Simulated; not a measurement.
# Ta5Si2Pd, before and after

This trial cell of Ta5Si2Pd was written down by chemical analogy (P4/mmm, No. 123). Its size is a guess.

start.xyz

```xyz
8
Lattice="3.1350 0.0000 0.0000 0.0000 3.1350 0.0000 0.0000 0.0000 12.5400" Properties=species:S:1:pos:R:3 pbc="T T T"
Ta    1.5675    1.5675    7.8375
Ta    0.0000    0.0000    6.2700
Ta    1.5675    1.5675   10.9725
Ta    1.5675    1.5675    1.5675
Ta    1.5675    1.5675    4.7025
Si    0.0000    0.0000    3.1350
Si    0.0000    0.0000    9.4050
Pd    0.0000    0.0000    0.0000
```

Level of theory: DFT PBE, scalar-relativistic, plane waves, PAW. Cutoff 420 eV, Gaussian smearing, Γ-centred meshes. Cell and atoms relax first on a coarse mesh, the cell is then made exact in the group found at 0.06 to 0.08 Å, and last on a converged mesh; the steps can't lower the symmetry of their start. No spin polarisation.

end.xyz

```xyz
8
Lattice="3.3994 0.0000 0.0000 0.0000 3.3994 0.0000 0.0000 0.0000 11.5277" Properties=species:S:1:pos:R:3 pbc="T T T"
Ta    1.6997    1.6997    7.3780
Ta    0.0000    0.0000    5.7639
Ta    1.6997    1.6997   10.0749
Ta    1.6997    1.6997    1.4529
Ta    1.6997    1.6997    4.1497
Si    0.0000    0.0000    2.8463
Si    0.0000    0.0000    8.6814
Pd    0.0000    0.0000    0.0000
```

The symmetry stays P4/mmm (No. 123). The volume per atom grows by 8.1 %, from 15.4 to 16.7 Å³. The shortest distance goes from 2.71 Å (Ta–Pd, Ta–Si and Ta–Ta) to 2.70 Å (Ta–Ta). The ratio c/a of the conventional cell changes by a factor of 0.85.

```
Volume per atom                            : 16.65 Å³
Density                                    : 13.30 g/cm³
Formation energy                           : −0.22 eV/atom
Gap on the 10×10×4 mesh of the 8-atom cell : 0 eV (a metal)
```

Formation energies are uncorrected and refer to the elements' standard structures at the same level.

The last run used Gaussian smearing of 0.10 eV. Spin–orbit coupling, which can matter for Ta, is left out. A structure relaxed within its symmetry needn't be a true minimum. Another cell of the same search, in I4/mcm, lies 203 meV/atom lower, so this cell isn't the stable form at this level.

Wall times, where recorded: PBE single point (8 atoms), 29 s; PBE cell relaxation (3 runs, 8 to 16 atoms), 36 s to 8 min each. They ran on one thread of Intel Xeon Platinum 8375C (Ice Lake). Launch command: `dft run input.yaml --threads 1 --pin off --max-ram 2560MiB --backend cpu --events-out ev --progress --plain --runs-dir out`. This isn't a like-for-like benchmark. The hosts were shared, so the times are rough. The program was a development build.
